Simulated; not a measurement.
# Sb started on a Ga site and a Ga vacancy, 9.80 Å apart on the ideal sites in zincblende GaAs, 63 atoms, charge +1

All numbers come from an electronic-structure code (PAW, plane waves, no spin–orbit coupling) at the single k point (¼, ¼, ¼) without its symmetry partners. The atoms were relaxed with PBEsol in a fixed cell; other functionals are single points on those atoms unless said otherwise. The valence top and gap of the host come from its small cell on a dense mesh, with the band extrema sought between the mesh points, lined up by the mean potential, PBEsol gap 0.42 eV, r²SCAN gap 0.99 eV. The charge correction uses an assumed dielectric constant of 12.9.

Relaxed structure:

```
Ga Sb As
1.0
    11.32000    0.00000    0.00000
     0.00000   11.32000    0.00000
     0.00000    0.00000   11.32000
Ga Sb As
30 1 32
Direct
  0.00001 0.00023 0.49961
  0.00009 0.49968 0.00016
  0.00210 0.49944 0.49946
  0.49945 0.00026 0.00025
  0.49925 0.00214 0.49947
  0.49929 0.49943 0.00228
  0.23839 0.23849 0.00663
  0.24527 0.24550 0.49294
  0.24549 0.75558 0.99777
  0.24644 0.75443 0.50377
  0.75521 0.24571 0.99815
  0.75433 0.24653 0.50386
  0.75667 0.75676 0.00738
  0.75680 0.75687 0.49787
  0.23838 0.00632 0.23861
  0.24570 0.99728 0.75551
  0.24532 0.49269 0.24548
  0.24658 0.50337 0.75450
  0.75532 0.99725 0.24591
  0.75660 0.00644 0.75689
  0.75434 0.50333 0.24679
  0.75710 0.49735 0.75721
  0.00627 0.23837 0.23866
  0.99779 0.24546 0.75556
  0.99737 0.75541 0.24579
  0.00707 0.75683 0.75706
  0.49257 0.24529 0.24561
  0.50353 0.24636 0.75464
  0.50348 0.75432 0.24678
  0.49741 0.75676 0.75716
  0.50249 0.50258 0.50264
  0.09777 0.09793 0.09799
  0.12495 0.12478 0.62663
  0.12480 0.62664 0.12504
  0.12346 0.62605 0.62632
  0.62638 0.12480 0.12526
  0.62611 0.12341 0.62635
  0.62605 0.62599 0.12377
  0.63635 0.63616 0.63663
  0.37063 0.37064 0.12007
  0.36595 0.36584 0.63094
  0.37271 0.87620 0.12489
  0.37478 0.87641 0.62615
  0.87626 0.37279 0.12492
  0.87659 0.37467 0.62624
  0.88908 0.88938 0.11435
  0.87766 0.87755 0.62980
  0.37042 0.11993 0.37087
  0.37252 0.12482 0.87627
  0.36567 0.63082 0.36599
  0.37446 0.62604 0.87669
  0.87591 0.12480 0.37284
  0.88868 0.11452 0.88912
  0.87627 0.62606 0.37485
  0.87747 0.62989 0.87776
  0.11979 0.37064 0.37072
  0.12470 0.37273 0.87638
  0.12458 0.87614 0.37283
  0.11415 0.88947 0.88935
  0.63068 0.36575 0.36609
  0.62601 0.37467 0.87667
  0.62588 0.87641 0.37500
  0.62955 0.87742 0.87784
```

Chemical potentials μ are those of reference phases of the elements at zero temperature by the same functional (the usual solids, diamond for C, grey Sn, and the molecules H2, N2, O2, F2, Cl2, Br2 and S8).

```tsv
functional	E(defect) − E(host) − Σ nμ + q·E_VBM (eV)	monopole (eV)	alignment (eV)	formation energy at E_F = VBM (eV)	moment (μB)	wall time, shared host
PBEsol	4.33	0.14	-0.04	4.43	0 (no spin)	6.8 s on NVIDIA GB200 (relaxation)
r²SCAN	5.06	0.14	-0.05	5.15	0 (no spin)	6.9 s on NVIDIA GB200
```

Question: How does the monopole term follow by hand for this cubic cell?

Answer: q²·α·e²/(4πε₀)/(2εL) with the Madelung constant α = 2.837 and e²/4πε₀ = 14.40 eV·Å: 1 × 2.837 × 14.40 / (2 × 12.9 × 11.320) = 0.14 eV.

r²SCAN one-electron levels near the gap (the ten most localised at most), from the host's valence top, not corrected for the charge's images:

```tsv
level (eV)	spin	filling	atoms sharing it	element of the atom with most weight
-0.02	both	0.95	17.6	As
-0.02	both	1.05	17.7	As
0.87	both	0.00	12.8	Sb
```

The charge may sit partly in a band of the host, at the cell's one k point and not at the band edge; then the formation energy is too high and the charge correction doesn't apply as it stands.

The runs had no spin polarisation though PBEsol leaves holes or close levels at the Fermi level; a state of higher spin may be lower.

All elements are taken at their own reference at once; growth conditions shift these energies, within the limits that competing phases set.

One k point and a cell of this size can leave errors of several tenths of an eV in such numbers.
